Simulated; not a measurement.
## Structure search for SnP2

Level of theory: DFT PBE, scalar-relativistic, plane waves, PAW. Settings: cutoff 420 eV, Γ-centred meshes spaced at most about 0.3 Å⁻¹, and about 0.25 Å⁻¹ or finer for metals (2π included), Gaussian smearing. No spin polarisation.

Formation energies are uncorrected and refer to the elements' standard structures at the same level. The references include grey tin and black phosphorus.

All energies are static (0 K, no zero-point motion). The comparison covers the computed candidates alone. The reference form of P is held partly by dispersion forces, which this level lacks.

Invented guesses were relaxed alike, and ends that match in structure were merged. ΔE counts from the first row. Coordination counts P atoms around Sn (those within 1.25 times the shortest such distance or 1.15 times the sum of covalent radii; a plus sign parts nearer from farther groups; the shortest distance is added where it is long for a bond). The ends were matched against large subsets of the Crystallography Open Database and the Materials Project, so a missing match doesn't prove that a structure is unreported.

```tsv
#	reached from	type and space group	atoms	Å³/atom	coordination	ΔE (meV/atom)	gap on mesh (eV)	in databases
1	marcasite type (Pnnm)	marcasite, Pnnm (No. 58)	6	22.4	Sn 6	0	0.00	no match
2	4-, 6-connected net, elements by coordination	R-3m (No. 166)	3	23.7	Sn 6	79	0.00	no match
3	2H molybdenite type (P6_3/mmc)	P6_3/mmc (No. 194)	6	21.1	Sn 6+2 from 3.3 Å	118	0.00	no match
4	anatase type (I4_1/amd)	I4_1/amd (No. 141)	6	22.6	Sn 4 from 3.1 Å	241	0.00	no match
5	YCu2 type (Imma)	Imma (No. 74)	6	21.0	Sn 4+4	253	0.00	no match
6	fluorite type (Fm-3m)	fluorite, Fm-3m (No. 225)	3	22.5	Sn 8	617	0.00	no match
```

The lowest: Space group Pnnm (No. 58), orthorhombic, a = 5.158 Å, b = 6.504 Å, c = 4.000 Å. Sn is surrounded by 6 P at 2.72–2.75 Å; P is surrounded by 1 P at 2.14 Å and 3 Sn at 2.72–2.75 Å. Its energy over the elements is +0.02 eV/atom. The formation energy is too near zero to say whether this cell lies below the elements. An observed structure of this formula, if there is one, may be missing.

```
Sn P
1.0
     5.15764    0.00000    0.00000
     0.00000    6.50355    0.00000
     0.00000    0.00000    4.00030
Sn P
2 4
Cartesian
  0.0000 0.0000 0.0000
  2.5788 3.2518 2.0001
  0.8558 2.6096 0.0000
  4.3018 3.8939 0.0000
  3.4347 0.6421 2.0001
  1.7230 5.8614 2.0001
```

The second: Space group R-3m (No. 166), trigonal, a = 4.117 Å, c = 14.517 Å. Sn is surrounded by 6 P at 2.74 Å; P is surrounded by 1 P at 2.12 Å and 3 Sn at 2.74 Å. Counting P atoms around Sn, the first and the second both have Sn 6. The first and the second both hold P–P pairs. Cells relaxed within their symmetry can be saddle points.

```
Sn P
1.0
     2.05826    1.18834    4.83903
    -2.05826    1.18834    4.83903
     0.00000   -2.37667    4.83903
Sn P
1 2
Direct
  0.00000 0.00000 0.00000
  0.42695 0.42695 0.42695
  0.57305 0.57305 0.57305
```

Some candidate types were left out of the draw beforehand, so a known form may be missing.
